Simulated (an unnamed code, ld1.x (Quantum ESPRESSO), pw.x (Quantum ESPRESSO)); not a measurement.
**boron: does the PAW potential hold in the solid?**

- Element: B (Z = 5)
- Generator: ld1.x (Quantum ESPRESSO) 7.5
- Type: PAW
- Functional: PBE
- Relativity: scalar-relativistic
- Frozen core: [He]
- Valence charge: 3
- Reference configuration: 2s2 2p1
- Partial waves: 2s (bound): rcut 1.25, rcutus 1.40 bohr; 2s channel at 0.5 Ry: rcut 1.25, rcutus 1.40 bohr; 2p (bound): rcut 1.95, rcutus 2.15 bohr; 2p channel at 0.4 Ry: rcut 1.95, rcutus 2.15 bohr; 3d channel at 0.1 Ry: rcut 1.45, rcutus 2.00 bohr; 3d channel at 0.7 Ry: rcut 1.45, rcutus 2.00 bohr
- Local potential: all-electron potential smoothed inside 1.90 bohr (lloc = -1)
- Core correction: none
- Augmentation charge: PSQ, inside the norm-conserving radii

Atomic tests: cutoffs needed: 12 Ry and 18 Ry (the cutoffs (Ry, on a coarse ladder) from which the occupation-weighted sum of valence levels, in a spherical-Bessel basis at the reference potential, stays within 10 and 1 mRy of its value at 400 Ry); ghost test: no extra level below or beside the all-electron valence levels (s, p, d, f tested) (spherical-Bessel basis up to 400 Ry, 20 bohr box); largest excitation error: -3.8 meV (all-electron minus pseudo) for 2s0 2p3, out of 7 test configurations.

Crystal test: bcc B in pw.x 7.5, no spin, 18³ k-points, Fermi–Dirac smearing 0.01 Ry, cutoffs 40/320 Ry. The reference is all-electron LAPW (unnamed code) with the same functional, mesh and smearing; V0 and B0 come from Birch–Murnaghan fits to the pressures at five volumes. Errors are pseudo minus all-electron; Δ is the rms difference of the E(V) curves that follow from these fits, minima aligned, over ±6 % about the mean V0. Mesh and smearing are coarse, so the numbers serve the comparison and aren't converged zero-temperature values; the lattice is a test structure that the element need not adopt.

All-electron: a0 = 2.308 Å (V0 = 6.15 Å³/atom), B0 = 225.7 GPa.

Task: How far does the potential miss the all-electron equation of state?

Result: mean pressure error (GPa): +0.65; a0 (Å): 2.311; a0 error (%): +0.10; B0 error (%): +0.1; Δ (meV/atom): 0.9. The largest radius (2.15 bohr) exceeds half the bond length (1.89 bohr), so the spheres overlap, which is one possible source of error among others.

```
V (Å³/atom)  P all-electron (GPa)  P pseudo (GPa)
      5.869                 11.78           12.61
      6.024                  4.93            5.66
      6.178                 -1.02           -0.38
      6.332                 -6.17           -5.61
      6.487                -10.61          -10.12
```

Task: At the middle volume, how do free energy and pressure move when the wave cutoff is lowered (ecutrho held at 320 Ry)?

Result:

```
cutoff (Ry)  shift of F (meV/atom)  shift of P (GPa)
         18                  +26.5             -0.92
         24                   +6.4             -0.54
         32                   +0.8             +0.01
```

The run at the middle volume (195 k-points, 6 iterations) took about 3.4 s on one core of a shared host (Neoverse-V2, 32 threads, 247 GiB, load 27).
